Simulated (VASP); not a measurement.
Runs of VASP 6.6.1 on MoN2. Symmetry: R3m, No. 160, trigonal system. The conventional cell has a = 2.854 Å, b = 2.854 Å, c = 15.938 Å, α = 90.00°, β = 90.00°, γ = 120.00°. Mo (site symmetry 3m) is surrounded by 6 N at 1.98 to 2.04 Å. N (site symmetry 3m) has 3 Mo at 2.04 Å and 1 N at 2.30 Å as nearest neighbours. Around N (site symmetry 3m) lie 3 Mo at 1.98 Å. The cell was built by a generator and isn't the measured one.

```csv
k mesh,cutoff (eV),mesh quality,gap on the mesh (eV),pressure (GPa),largest force (eV/Å)
9 × 9 × 9,520,not flagged,none,13.7,0.76
9 × 9 × 9,450,not flagged,none,-,0.76
18 × 18 × 18,520,not flagged,none,13.8,(a)
9 × 9 × 9,700,not flagged,none,13.6,0.76
6 × 6 × 6,520,coarse,none,13.9,(b)
9 × 9 × 9,600,not flagged,none,13.6,0.76
9 × 9 × 9,400,not flagged,none,-,0.76
15 × 15 × 15,520,not flagged,none,13.8,0.75
12 × 12 × 12,520,not flagged,none,13.9,0.82
```

Alike in all rows: task single point; level PBE+D3(BJ); potentials or basis VASP PAW PBE potentials, release 64 (Mo_sv, N); no spin polarisation; cell as given; smearing gaussian 0.02 eV.

Task: Estimate the missing entries.

Result: (a) 0.74; (b) 1.06.

Caveats: some runs use coarse meshes; pairwise dispersion overbinds metals, which lowers pressure and volume; the cutoff is under 1.25 times the usual one of these potentials, so pressure, stress and relaxed cells hold a basis-set (Pulay) error (some runs); forces of over 1 eV/Å show positions far from the minimum, so gaps and moduli don't describe the material at rest (some runs).

A k mesh can miss the band edges, and the runs leave out spin-orbit coupling on Mo.

A gap of «none» marks a metal or a gap under the smearing width.

Cost: 8 timed runs behind this (PBE+D3(BJ) single point; inputs of 3 atoms) took 40 s to 9.6 min of wall time each (median 1.9 min), on one MPI rank of Intel Xeon 6975P-C (Granite Rapids). Launch command: `mpirun -np 1 vasp_std > vasp.out`. The hosts were shared with other jobs.
